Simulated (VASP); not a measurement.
# CoO (P-6m2) in VASP: notebook, part 2 of 2

VASP 6.6.1. Earlier steps stand in the parts before.

## Step 5: Single point, LDA+U, collinear spin, zero start

File INCAR:

```
SYSTEM = CoO
PREC     = Accurate       ! precision mode
ENCUT    = 520            ! plane-wave cutoff, eV
EDIFF    = 1E-6           ! SCF threshold, eV
ISMEAR   = 0              ! smearing method
SIGMA    = 0.05           ! smearing width, eV
LREAL    = .FALSE.        ! projectors in reciprocal space
LASPH    = .TRUE.         ! aspherical terms in the spheres
NELM     = 120            ! most SCF steps
ALGO     = Normal         ! electronic algorithm
ISIF     = 2              ! what is computed and relaxed
LWAVE    = .FALSE.        ! write WAVECAR
LCHARG   = .FALSE.        ! write CHGCAR
ISPIN    = 2              ! spin polarisation
MAGMOM   = 0 0            ! initial moments
LORBIT   = 11             ! projections on sites
LMAXMIX  = 4              ! l up to which the mixer works
LDAU     = .TRUE.         ! DFT+U
LDAUTYPE = 2            
LDAUL    = 2 -1           ! shell
LDAUU    = 6 0            ! U, eV
LDAUJ    = 0 0          
LDAUPRINT= 1            
NBANDS   = 18             ! bands
```

File KPOINTS:

```
regular mesh
0
G
  8 8 7
  0 0 0
```

File POSCAR:

```
CoO
1.0
    2.8562992300      0.0000000000      0.0000000000
   -1.4281496100      2.4736276900      0.0000000000
    0.0000000000      0.0000000000      2.7876065300
Co O
1 1
Direct
    0.0000000000      0.0000000000      0.0000000000
    0.6666666667      0.3333333333      0.5000000000
```

Potentials or basis: VASP PAW LDA potentials, release 64 (Co, O).

Run with:

```bash
$ cat potpaw_LDA.64/Co/POTCAR potpaw_LDA.64/O/POTCAR > POTCAR
$ mpirun -np 1 vasp_std > vasp.out
```

OUTCAR:

```text
SYSTEM = CoO
   PREC = Accurate
   ENCUT = 520
   EDIFF = 1E-6
   ISMEAR = 0
   LREAL = .FALSE.
   LASPH = .TRUE.
   NELM = 120
   ISIF = 2
   ISPIN = 2
   LORBIT = 11

 ion  position               nearest neighbor table
   1  0.000  0.000  0.000-   2 2.16   2 2.16   2 2.16   2 2.16   2 2.16   2 2.16
   2  0.667  0.333  0.500-   1 2.16   1 2.16   1 2.16   1 2.16   1 2.16   1 2.16

  LATTYP: Found a hexagonal cell.
 ALAT       =     2.8562992300
 C/A-ratio  =     0.9759504539

  Lattice vectors:

 A1 = (   2.8562992300,   0.0000000000,   0.0000000000)
 A2 = (  -1.4281496100,   2.4736276900,   0.0000000000)
 A3 = (   0.0000000000,   0.0000000000,   2.7876065300)

Analysis of symmetry for initial positions (statically):
=====================================================================
 Subroutine PRICEL returns:
 Original cell was already a primitive cell.

 Routine SETGRP: Setting up the symmetry group for a
 hexagonal supercell.

 Subroutine GETGRP returns: Found 12 space group operations
 (whereof 12 operations were pure point group operations)
[... 227 lines left out ...]

 k-point     1 :       0.0000    0.0000    0.0000
  band No.  band energies     occupation
      1     -12.7785      1.00000
      2       1.7427      1.00000
      3       2.2264      1.00000
      4       2.2264      1.00000
      5       3.4804      1.00000
      6       6.1614      1.00000
[... 1001 lines left out ...]
     17      35.5503      0.00000
     18      39.5792      0.00000

 [... further k-points ...]
[... 5 lines left out ...]
  --------------------------------------------------------------------------------------
  -------------------------------------------------------------------------------------
  Total       -4.2878270     -4.2878270     -4.7444560     -0.0000000     -0.0000000      0.0000000
  in kB     -348.8014864   -348.8014853   -385.9468436     -0.0000007     -0.0000000      0.0000000
  external PRESSURE =    -361.1832717 kB  Pullay stress =       0.0000000 kB

 VOLUME and BASIS-vectors are now :
 -----------------------------------------------------------------------------
  energy-cutoff  :      520.00
  volume of cell :       19.70
      direct lattice vectors                 reciprocal lattice vectors
     2.856299230  0.000000000  0.000000000     0.350103375  0.202132277  0.000000000
    -1.428149610  2.473627690  0.000000000     0.000000000  0.404264556  0.000000000
     0.000000000  0.000000000  2.787606530     0.000000000  0.000000000  0.358730685

 POSITION                                       TOTAL-FORCE (eV/Angst)
 -----------------------------------------------------------------------------------
      0.00000      0.00000      0.00000         0.000000      0.000000      0.000000
      1.42815      0.82454      1.39380        -0.000000     -0.000000      0.000000
 -----------------------------------------------------------------------------------
    total drift:                               -0.000000      0.000000      0.000000

  FREE ENERGIE OF THE ION-ELECTRON SYSTEM (eV)
  ---------------------------------------------------
  free  energy   TOTEN  =        -9.3624086273 eV

  energy  without entropy=       -9.3540629123  energy(sigma->0) =       -9.35823577

 total charge

# of ion       s       p       d       tot
------------------------------------------
    1        0.273   0.332   7.387   7.993
    2        1.554   3.305   0.000   4.859
--------------------------------------------------
tot          1.827   3.637   7.387  12.851

 magnetization (x)

# of ion       s       p       d       tot
------------------------------------------
    1       -0.000  -0.000  -0.001  -0.001
    2       -0.000  -0.000   0.000  -0.000
--------------------------------------------------
tot         -0.000  -0.000  -0.001  -0.001
```

stdout:

```text
POSCAR found type information on POSCAR CoO
 POSCAR found :  2 types and       2 ions
 scaLAPACK will be used
 LDA part: xc-table for (Slater(with rela. corr.)+CA(PZ))
 , standard interpolation
 POSCAR, INCAR and KPOINTS ok, starting setup
 FFT: planning ... GRIDC
 FFT: planning ... GRID_SOFT
 FFT: planning ... GRID
 WAVECAR not read
 entering main loop
```

Wall time 24 s (1 thread of Intel Xeon Platinum 8488C (Sapphire Rapids), shared host); peak memory 0.15 GiB.

Results:

| Property | Result |
| --- | --- |
| Free energy | -9.3624 eV |
| Pressure | -36.1 GPa |
| Band gap on the k mesh | none (metal or under the smearing width) |
| Net moment | 0.00 μB per cell |
| Valence electrons inside the program's atomic spheres | Co 7.99; O 4.86 |

Stress tensor (GPa, compression positive):
```
-34.88   0.00   0.00
  0.00 -34.88   0.00
  0.00   0.00 -38.59
```

Eigenvalues of the final occupation matrices:
```csv
site,spin,trace,eigenvalues
site 1 d,1,3.71,0.42 0.42 0.95 0.95 0.97
site 1 d,2,3.71,0.42 0.42 0.95 0.95 0.97
```

Caveat: the pressure on the cell as given is tens of GPa.

## Step 6: Single point, LDA+U, collinear spin, random start

File INCAR:

```
SYSTEM = CoO
PREC     = Accurate       ! precision mode
ENCUT    = 520            ! plane-wave cutoff, eV
EDIFF    = 1E-7           ! SCF threshold, eV
ISMEAR   = 0              ! smearing method
SIGMA    = 0.05           ! smearing width, eV
LREAL    = .False.        ! projectors in reciprocal space
LASPH    = .True.         ! aspherical terms in the spheres
NELM     = 150            ! most SCF steps
ALGO     = Fast           ! electronic algorithm
ISIF     = 2              ! what is computed and relaxed
LWAVE    = .False.        ! write WAVECAR
LCHARG   = .False.        ! write CHGCAR
ISPIN    = 2              ! spin polarisation
MAGMOM   = -1.94 0        ! initial moments
LORBIT   = 11             ! projections on sites
LMAXMIX  = 4              ! l up to which the mixer works
LDAU     = .True.         ! DFT+U
LDAUTYPE = 2            
LDAUL    = 2 -1           ! shell
LDAUU    = 6 0            ! U, eV
LDAUJ    = 0 0          
LDAUPRINT= 1            
GGA      = CA             ! functional
NBANDS   = 18             ! bands
```

File KPOINTS:

```
Automatic mesh
0
Gamma
  8 8 7
  0 0 0
```

POSCAR is that of step 5.

Potentials or basis: VASP PAW LDA potentials, release 64 (Co, O).

Run with:

```bash
$ cat potpaw_LDA.64/Co/POTCAR potpaw_LDA.64/O/POTCAR > POTCAR
$ mpirun -np 1 vasp_std > vasp.out
```

OUTCAR:

```text
SYSTEM = CoO
   PREC = Accurate
   ENCUT = 520
   EDIFF = 1E-7
   ISMEAR = 0
   LREAL = .False.
   LASPH = .True.
   NELM = 150
   ISIF = 2
   ISPIN = 2
   LORBIT = 11
   GGA = CA

 ion  position               nearest neighbor table
   1  0.000  0.000  0.000-   2 2.16   2 2.16   2 2.16   2 2.16   2 2.16   2 2.16
   2  0.667  0.333  0.500-   1 2.16   1 2.16   1 2.16   1 2.16   1 2.16   1 2.16

  LATTYP: Found a hexagonal cell.
 ALAT       =     2.8562992300
 C/A-ratio  =     0.9759504539

  Lattice vectors:

 A1 = (   2.8562992300,   0.0000000000,   0.0000000000)
 A2 = (  -1.4281496100,   2.4736276900,   0.0000000000)
 A3 = (   0.0000000000,   0.0000000000,   2.7876065300)

Analysis of symmetry for initial positions (statically):
=====================================================================
 Subroutine PRICEL returns:
 Original cell was already a primitive cell.

 Routine SETGRP: Setting up the symmetry group for a
 hexagonal supercell.

 Subroutine GETGRP returns: Found 12 space group operations
 (whereof 12 operations were pure point group operations)
 out of a pool of 24 trial point group operations.

The static configuration has the point symmetry D_3h.

Analysis of symmetry for dynamics (positions and initial velocities):
=====================================================================
 Subroutine PRICEL returns:
 Original cell was already a primitive cell.

 Routine SETGRP: Setting up the symmetry group for a
 hexagonal supercell.

 Subroutine GETGRP returns: Found 12 space group operations
 (whereof 12 operations were pure point group operations)
 out of a pool of 24 trial point group operations.

The dynamic configuration has the point symmetry D_3h.

Analysis of structural, dynamic, and magnetic symmetry:
=====================================================================
 Subroutine PRICEL returns:
 Original cell was already a primitive cell.

 Routine SETGRP: Setting up the symmetry group for a
 hexagonal supercell.

 Subroutine GETGRP returns: Found 12 space group operations
 (whereof 12 operations were pure point group operations)
 out of a pool of 24 trial point group operations.

The overall configuration has the point symmetry D_3h.

 Subroutine INISYM returns: Found 12 space group operations
 (whereof 12 operations are pure point group operations),
 and found     1 'primitive' translations

----------------------------------------------------------------------------------------

                                     Primitive cell

  volume of cell :      19.6956

  direct lattice vectors                    reciprocal lattice vectors
     2.856299230  0.000000000  0.000000000     0.350103375  0.202132277  0.000000000
    -1.428149610  2.473627690  0.000000000     0.000000000  0.404264556  0.000000000
     0.000000000  0.000000000  2.787606530     0.000000000  0.000000000  0.358730685

  length of vectors
[... 110 lines left out ...]
   J (eV)           for each species LDAUJ =   0.0  0.0
   GGA     = CA    functional components
   LHFCALC =     F    Hartree Fock is set to
   AEXX    =    0.0000 exact exchange contribution
   IVDW    =     0    specifies the selected vdW correction
   LEPSILON=     F    determine dielectric tensor
   LRPA    =     F    only Hartree local field effects (RPA)
 spin polarized calculation
 RMM-DIIS sequential band-by-band and
 Gauss-broadening in eV      SIGMA  =   0.05
  energy-cutoff  :      520.00
  volume of cell :       19.70
 maximum number of plane-waves:       543
 NGX is ok and might be reduce to    24
   NGX = 11   NGY = 11   NGZ = 11

atom =   1  type =  1  l = 2

 onsite density matrix

spin component  1

  0.5212 -0.0000 -0.0000  0.0000  0.0000
 -0.0000  0.1065 -0.0000  0.0000 -0.0000
 -0.0000 -0.0000  0.9659  0.0000 -0.0000
  0.0000  0.0000  0.0000  0.1065 -0.0000
  0.0000 -0.0000 -0.0000 -0.0000  0.5212

spin component  2

  0.9790 -0.0000 -0.0000  0.0000  0.0000
 -0.0000  1.0093  0.0000  0.0000 -0.0000
 -0.0000  0.0000  0.9739 -0.0000 -0.0000
  0.0000  0.0000 -0.0000  1.0093  0.0000
  0.0000 -0.0000 -0.0000  0.0000  0.9790

 occupancies and eigenvectors

  o =  0.1065  v =  0.0000  0.9010 -0.0000 -0.4337 -0.0000  0.0000  0.0000  0.0000  0.0000  0.0000      0.0000  0.0000  0.0000  0.0000  0.0000  0.0000  0.0000  0.0000  0.0000  0.0000
  o =  0.1065  v =  0.0000 -0.4337 -0.0000 -0.9010  0.0000  0.0000  0.0000  0.0000  0.0000  0.0000      0.0000  0.0000  0.0000  0.0000  0.0000  0.0000  0.0000  0.0000  0.0000  0.0000
  o =  0.5212  v =  0.0279 -0.0000 -0.0000  0.0000 -0.9996  0.0000  0.0000  0.0000  0.0000  0.0000      0.0000  0.0000  0.0000  0.0000  0.0000  0.0000  0.0000  0.0000  0.0000  0.0000
  o =  0.5212  v =  0.9996  0.0000  0.0000  0.0000  0.0279  0.0000  0.0000  0.0000  0.0000  0.0000      0.0000  0.0000  0.0000  0.0000  0.0000  0.0000  0.0000  0.0000  0.0000  0.0000
  o =  0.9659  v = -0.0000 -0.0000  1.0000  0.0000 -0.0000  0.0000  0.0000  0.0000  0.0000  0.0000      0.0000  0.0000  0.0000  0.0000  0.0000  0.0000  0.0000  0.0000  0.0000  0.0000
  o =  0.9739  v =  0.0000  0.0000  0.0000  0.0000  0.0000  0.0000  0.0000  1.0000  0.0000  0.0000      0.0000  0.0000  0.0000  0.0000  0.0000  0.0000  0.0000  0.0000  0.0000  0.0000
  o =  0.9790  v =  0.0000  0.0000  0.0000  0.0000  0.0000 -0.8237 -0.0000  0.0000  0.0000  0.5671      0.0000  0.0000  0.0000  0.0000  0.0000  0.0000  0.0000  0.0000  0.0000  0.0000
  o =  0.9790  v =  0.0000  0.0000  0.0000  0.0000  0.0000 -0.5671  0.0000  0.0000 -0.0000 -0.8237      0.0000  0.0000  0.0000  0.0000  0.0000  0.0000  0.0000  0.0000  0.0000  0.0000
  o =  1.0093  v =  0.0000  0.0000  0.0000  0.0000  0.0000  0.0000 -0.9010  0.0000  0.4337 -0.0000      0.0000  0.0000  0.0000  0.0000  0.0000  0.0000  0.0000  0.0000  0.0000  0.0000
  o =  1.0093  v =  0.0000  0.0000  0.0000  0.0000  0.0000  0.0000  0.4337 -0.0000  0.9010  0.0000      0.0000  0.0000  0.0000  0.0000  0.0000  0.0000  0.0000  0.0000  0.0000  0.0000

 number of electron      15.0000005 magnetization      -2.9999965

 Free energy of the ion-electron system (eV)
  ---------------------------------------------------
  ext. energy  EPLUGINS =         0.00000000
  ---------------------------------------------------
  free energy    TOTEN  =       -11.53971164 eV

  energy without entropy =      -11.53818727  energy(sigma->0) =      -11.53894945

 E-fermi :   6.7619     XC(G=0): -12.7728

 val. band max:        6.7534227756   @ k =   0.1250   0.1250   0.2857
 cond. band min:       6.7896491701   @ k =   0.0000   0.0000   0.2857
 fundamental gap:      0.0362263945
 Fermi energy:         6.7618949495

 spin component 1

 k-point     1 :       0.0000    0.0000    0.0000
  band No.  band energies     occupation
      1     -11.7906      1.00000
      2       2.2480      1.00000
      3       3.8301      1.00000
      4       3.8301      1.00000
      5       4.4991      1.00000
      6       7.8350      0.00000
[... 1001 lines left out ...]
     17      35.2021      0.00000
     18      37.9157      0.00000

 [... further k-points ...]
[... 5 lines left out ...]
  --------------------------------------------------------------------------------------
  -------------------------------------------------------------------------------------
  Total       -2.1512510     -2.1512510     -3.7871774     -0.0000000     -0.0000000     -0.0000000
  in kB     -174.9976259   -174.9976254   -308.0751869     -0.0000004     -0.0000000     -0.0000000
  external PRESSURE =    -219.3568127 kB  Pullay stress =       0.0000000 kB

 VOLUME and BASIS-vectors are now :
 -----------------------------------------------------------------------------
  energy-cutoff  :      520.00
  volume of cell :       19.70
      direct lattice vectors                 reciprocal lattice vectors
     2.856299230  0.000000000  0.000000000     0.350103375  0.202132277  0.000000000
    -1.428149610  2.473627690  0.000000000     0.000000000  0.404264556  0.000000000
     0.000000000  0.000000000  2.787606530     0.000000000  0.000000000  0.358730685

 POSITION                                       TOTAL-FORCE (eV/Angst)
 -----------------------------------------------------------------------------------
      0.00000      0.00000      0.00000         0.000000     -0.000000      0.000000
      1.42815      0.82454      1.39380        -0.000000      0.000000      0.000000
 -----------------------------------------------------------------------------------
    total drift:                               -0.000000      0.000000      0.000000

  FREE ENERGIE OF THE ION-ELECTRON SYSTEM (eV)
  ---------------------------------------------------
  free  energy   TOTEN  =       -11.5397116351 eV

  energy  without entropy=      -11.5381872737  energy(sigma->0) =      -11.53894945

 total charge

# of ion       s       p       d       tot
------------------------------------------
    1        0.308   0.373   7.146   7.828
    2        1.544   3.394   0.000   4.939
--------------------------------------------------
tot          1.853   3.767   7.146  12.766

 magnetization (x)

# of ion       s       p       d       tot
------------------------------------------
    1       -0.008  -0.009  -2.726  -2.743
    2       -0.018  -0.233   0.000  -0.251
--------------------------------------------------
tot         -0.026  -0.242  -2.726  -2.995
```

Run time: 20 s. Hardware: 1 thread of Intel Xeon Platinum 8488C (Sapphire Rapids), shared host; peak memory 0.14 GiB.

What came out:

```yaml
Free_energy: -11.5397 eV
Pressure: -21.9 GPa
Band_gap_on_the_k_mesh: none (metal or under the smearing width)
Net_moment: -3.00 μB per cell
Site_moments: Co -2.74; O -0.25 μB
Valence_electrons_inside_the_program's_atomic_spheres: Co 7.83; O 4.94
```

Eigenvalues of the final occupation matrices:
```
    site  spin  trace               eigenvalues
site 1 d     1   2.22  0.11 0.11 0.52 0.52 0.97
site 1 d     2   4.95  0.97 0.98 0.98 1.01 1.01
```

Caveat: a cell with one magnetic atom can't hold antiferromagnetic order, which such compounds often take. The state reached can hang on the start; a lower one may exist.

## Step 7: Single point, LDA+U, collinear spin, ferromagnetic start

File INCAR:

```
SYSTEM = CoO
PREC = Accurate
ENCUT = 520
EDIFF = 1E-7
ISMEAR = 0
SIGMA = 0.05
LREAL = .FALSE.
LASPH = .TRUE.
NELM = 150
ALGO = Normal
ISIF = 2
LWAVE = .FALSE.
LCHARG = .FALSE.
ISPIN = 2
MAGMOM = 2 0
LORBIT = 11
NUPDOWN = 0
LMAXMIX = 4
LDAU = .TRUE.
LDAUTYPE = 2
LDAUL = 2 -1
LDAUU = 6 0
LDAUJ = 0 0
LDAUPRINT = 1
NBANDS = 18
```

File KPOINTS:

```
regular mesh
0
G
  8 8 7
  0 0 0
```

POSCAR is that of step 6.

Run with:

```bash
$ cat potpaw_LDA.64/Co/POTCAR potpaw_LDA.64/O/POTCAR > POTCAR
$ mpirun -np 1 vasp_std > vasp.out
```

Run time: 21 s. Hardware: 1 thread of Intel Xeon Platinum 8488C (Sapphire Rapids), shared host; peak memory 0.15 GiB.

It converged, with:

```
Free energy                                           : -9.5652 eV
Pressure                                              : -25.5 GPa
Net moment                                            : 0.00 μB per cell
Site moments                                          : Co +0.10; O -0.08 μB
Valence electrons inside the program's atomic spheres : Co 7.92; O 4.89
```

Stress tensor (GPa, compression positive):
```
-19.71   0.00   0.00
  0.00 -19.71   0.00
  0.00   0.00 -37.22
```

Eigenvalues of the final occupation matrices:
```tsv
site	spin	trace	eigenvalues
site 1 d	1	3.70	0.39 0.39 0.97 0.97 0.97
site 1 d	2	3.60	0.34 0.34 0.94 0.99 0.99
```

Caveat: the moment is held away from its start; the total moment is fixed, so each spin has its own Fermi level.

## Step 8: Summary

```csv
spin,U,fixed moment (μB),k mesh,supercell matrix,gap on the mesh (eV),pressure (GPa),moment (μB)
"non-collinear, random start",Co d U = 7 eV,-,8 × 8 × 7,-,none,-22.2,3.00
"collinear, ferromagnetic start",Co d U = 6 eV,-,8 × 8 × 7,-,none,-21.9,3.00
"collinear, antiferromagnetic start",Co d U = 6 eV,-,7 × 4 × 7,"[1, 1, 0, -1, 1, 0, 0, 0, 1]",1.63,-16.6,0.00
"collinear, zero start",Co d U = 6 eV,-,8 × 8 × 7,-,none,-36.1,0.00
"collinear, random start",Co d U = 6 eV,-,8 × 8 × 7,-,none,-21.9,3.00
"collinear, ferromagnetic start",Co d U = 6 eV,0,8 × 8 × 7,-,-,-25.5,0.00
```

Alike in all rows: task single point; level LDA+U; potentials or basis VASP PAW LDA potentials, release 64 (Co, O); cell as given; cutoff (eV) 520; smearing gaussian 0.05 eV.

On the cell as given the gap runs from zero (LDA+U) to 1.63 eV (LDA+U); the meshes differ, which moves gaps too.

Caveats: a cell with one magnetic atom can't hold antiferromagnetic order, which such compounds often take (some runs); an odd mesh through Γ misses points on the zone boundary, where band edges often lie (some runs); the pressure on the cell as given is tens of GPa (some runs); the moment is held away from its start (some runs); the total moment is fixed, so each spin has its own Fermi level (some runs).

Total energies depend on the potentials used, so only differences within one code and one set of settings carry meaning.
